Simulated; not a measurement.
Run this with the DFT code, driven from Python and show what comes out.

`lu3cd_prototypes.py`:
```python
'''Structural preference of Lu3Cd among simple prototypes.'''

import logging
import sys
import warnings

import dft as az
import numpy as np
import pandas as pd
import spglib

logging.basicConfig(stream=sys.stdout, format='%(levelname)s:%(name)s:%(message)s')
logger = logging.getLogger('lu3cd')
logger.setLevel(logging.INFO)


def cu3au(A, B, a):
    return (
        az.Lattice.cubic(a)
        .space_group(221)
        .atom(A, (0, 0, 0))
        .atom(B, (0, 0.5, 0.5))
    )


def fe3al(a_site, b_site, a):
    return (
        az.Lattice.fcc(a)
        .space_group(225)
        .atom(a_site, (0, 0, 0))
        .atom(b_site, (0.5, 0.5, 0.5))
        .atom(b_site, (0.25, 0.25, 0.25))
        .primitive()
    )


def reo3(first, second, a):
    return (
        az.Lattice.cubic(a)
        .space_group(221)
        .atom(first, (0, 0, 0))
        .atom(second, (0.5, 0, 0))
    )


def run_phase(name, crystal):
    calc = (
        crystal.calculation()
        .functional('pbesol')
        .basis(500)  # a bare number is in eV
        .kpoints(spacing=0.33)
        .occupations('fermi_dirac', width=0.1)  # smearing steadies the SCF of a metal
        .stress()  # positive in compression
        .band_table()
    )
    calc = calc.relax(force_tolerance=0.01, cell=True)
    return calc.run(threads=1)


def space_group(outcome):
    sites = outcome.report['lattice']['sites']
    kinds = sorted({site['symbol'] for site in sites})
    cell = (outcome.lattice.cell_ang, [site['position_frac'] for site in sites], [kinds.index(site['symbol']) for site in sites])
    return spglib.get_spacegroup(cell, symprec=0.01)


def volume_per_atom(outcome):
    return abs(np.linalg.det(outcome.lattice.cell_ang)) / len(outcome.lattice.sites)


def main() -> None:
    # starting lattice constants are rough guesses; the relaxation finds the rest
    warnings.simplefilter('ignore', az.DeckWarning)

    phases = {}
    phases['Cu3Au'] = cu3au('Cd', 'Lu', 4.76)
    phases['Fe3Al'] = fe3al('Cd', 'Lu', 7.56)
    phases['ReO3'] = reo3('Cd', 'Lu', 5.2)

    done = {}
    for name, crystal in phases.items():
        try:
            done[name] = run_phase(name, crystal)
        except az.NonConvergedError as error:
            print(name, 'did not converge:', str(error)[:120])

    energy = {name: o.report['energy_sigma0_ev'] / len(o.lattice.sites) for name, o in done.items()}
    lowest = min(energy.values())
    rows = [(name, len(o.lattice.sites), 1000 * (energy[name] - lowest), space_group(o), volume_per_atom(o)) for name, o in done.items()]
    rows.sort(key=lambda row: row[2])
    print(pd.DataFrame(rows, columns=['phase', 'atoms', 'dE (meV/atom)', 'space group', 'V (A^3/atom)']).round(4).to_string(index=False))
    print('order:', ' < '.join(row[0] for row in rows))


if __name__ == '__main__':
    main()
```

Running `python lu3cd_prototypes.py` prints:
```text
phase  atoms  dE (meV/atom) space group  V (A^3/atom)
Cu3Au      4         0.0000 Pm-3m (221)       25.0584
Fe3Al      4        88.0171 Fm-3m (225)       25.1819
 ReO3      4      1109.2381 Pm-3m (221)       42.8762
order: Cu3Au < Fe3Al < ReO3
```

What to keep in mind:
- For the metals among these phases the mesh is modest: differences between phases can be off by up to 40 meV an atom.
- The cells are built on prototypes, so most aren't the phase found in nature. Rows bear the name of their start, and a relaxation keeps or raises the symmetry. Differences under about 40 meV an atom lie within the error of mesh and functional.
- Run time: 96 s on 1 thread of Arm Neoverse V2, with other jobs on the host, peak memory 0.64 GiB.

(Lines on the test bed's own set-up are left out of the output.)
